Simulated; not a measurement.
**Levels of theory for In₂SbN (ordering on zincblende)**

All numbers come from an electronic-structure code. The calculation is non-magnetic, and the structure need not be a phase that has been made.

The cell is In₂SbN as one 4-atom ordering (R3m) on the zincblende lattice; cell and atoms were relaxed with r2SCAN. Around N lie 4 In at 2.15–2.35 Å; around Sb lie 4 In at 2.74–2.90 Å; around In lie 3 N at 2.35 Å and 1 Sb at 2.90 Å; around In lie 1 N at 2.15 Å and 3 Sb at 2.74 Å.

Space group R3m:H (No. 160). a = 3.979 Å, b = 3.979 Å, c = 21.142 Å, α = 90.00°, β = 90.00°, γ = 120.00°
```
atom  site  symmetry       x       y       z
   N    3a        3m  0.6667  0.3333  0.3332
  Sb    3a        3m  0.3333  0.6667  0.1724
  In    3a        3m  0.3333  0.6667  0.3094
  In    3a        3m  0.0000  0.0000  0.1016
```

Relaxed lattice by functional, symmetry kept:

| functional | k mesh | a (Å) | c (Å) | volume (Å³/atom) |
| --- | --- | --- | --- | --- |
| PBE | 8×8×8 | 3.978 | 21.795 | 24.89 |
| r2SCAN | 8×8×8 | 3.979 | 21.142 | 24.15 |

On this one geometry the levels give:

| level | k mesh | gap (eV) | kind | edges | least direct gap (eV) | rough cost |
| --- | --- | --- | --- | --- | --- | --- |
| PBE | 8×8×8 | none (overlap 1.23) | – | – | – | 50 core-seconds |
| PBE+SOC | 8×8×8 | none (overlap 0.96) | – | – | – | 4 core-minutes |
| r2SCAN | 8×8×8 | none (overlap 1.26) | – | – | – | 100 core-seconds |

All runs use a smearing of 0.02 eV.
Wave cutoffs: 420 eV, 500 eV (r2SCAN).
Points off the special ones are mesh points or PBE's searched band edges, reused at the other levels.
Costs come from shared machines and give only the order; PBE's includes the band path. The runs had 2 threads of Arm Neoverse N1, with other jobs on the host.

With r2SCAN the bands overlap by 1.26 eV (counted from 1, band 23 peaks at Γ and band 24 bottoms out at Γ–S₀ (0.37 of the way from Γ)): no gap. PBE+SOC gives no gap: the lowest nominally empty band dips 0.96 eV below the top of the last filled one (its bottom at Γ–S₀ (0.37 of the way from Γ), the top at Γ), so the cell is a metal or semimetal at this level.

No level opens a gap, but no hybrid is among them, and semilocal functionals can close a real gap.

Only the levels marked +SOC include spin-orbit coupling.
